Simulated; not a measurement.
All numbers below come from DFT PBE, scalar-relativistic, plane waves, PAW. Settings: cutoff 420 eV, Γ-centred meshes spaced at most about 0.3 Å⁻¹, and about 0.25 Å⁻¹ or finer for metals (2π included), Gaussian smearing. No spin polarisation.

Each guess is relaxed in cell and atoms at zero pressure, on a coarse mesh first where it starts far from rest and then on a converged one. The steps can't lower the symmetry of the start, but it can rise. Energies are static (0 K, no zero-point motion).

Two unrelaxed guesses for Hf2NbN2:

A.

```
CELL_PARAMETERS angstrom
4.09646 0.00000 0.00000
-2.04823 3.54764 0.00000
0.00000 0.00000 5.49760
ATOMIC_POSITIONS crystal
Hf 0.33333 0.66667 0.00000
Hf 0.66667 0.33333 0.00000
Nb 0.00000 0.00000 0.00000
N 0.00000 0.00000 0.70951
N 0.00000 0.00000 0.29049
```

B.

```
CELL_PARAMETERS angstrom
3.71818 0.00000 0.00000
0.00000 3.71818 0.00000
0.00000 0.00000 6.31701
ATOMIC_POSITIONS crystal
Hf 0.50000 0.00000 0.00000
Hf 0.00000 0.50000 0.00000
Nb 0.50000 0.50000 0.50000
N 0.50000 0.50000 0.86807
N 0.50000 0.50000 0.13193
```

Question: Where do they end, and which end is lower?

Answer: B ends lower, by 0.80 eV/atom. A: P6/mmm at 16.0 Å³/atom → P6/mmm at 23.9 Å³/atom; B: P4/mmm at 17.5 Å³/atom → P4/mmm at 19.3 Å³/atom. Counting N atoms around Hf and Nb (those within 1.25 times the shortest such distance or 1.15 times the sum of covalent radii, 1.27 where that leaves under three; a plus sign parts nearer from farther groups; the shortest distance is added where it exceeds 1.18 times the sum of covalent radii), the end of A has Hf 6+6 from 3.6 Å, Nb 2 and the end of B has Hf 4, Nb 2. The end of A holds N–N pairs (shortest 1.16 Å); in the end of B the shortest N–N distance is 2.51 Å. End of A. Conventional cell: a = 5.079 Å, c = 5.351 Å. Hf has 3 Hf at 2.93 Å and 3 Nb at 2.93 Å; Nb has 2 N at 2.10 Å and 6 Hf at 2.93 Å; N has 1 N at 1.16 Å and 1 Nb at 2.10 Å. End of B. Conventional cell: a = 3.871 Å, c = 6.455 Å. Hf is surrounded by 4 N at 2.31 Å and 4 Hf at 2.74 Å; Nb is surrounded by 2 N at 1.97 Å; N has 1 Nb at 1.97 Å, 4 Hf at 2.31 Å and 1 N at 2.51 Å.

Ends held by symmetry can be saddle points. Neither end is the lowest form computed: that has space group Cmcm (No. 63) and lies 1.20 eV/atom below the better end. Even the lowest of the cells shown lies +0.05 eV/atom against the elements. Spin–orbit coupling, which can matter for Hf, is left out. Some candidate types were left out of the draw beforehand, so a known form may be missing.
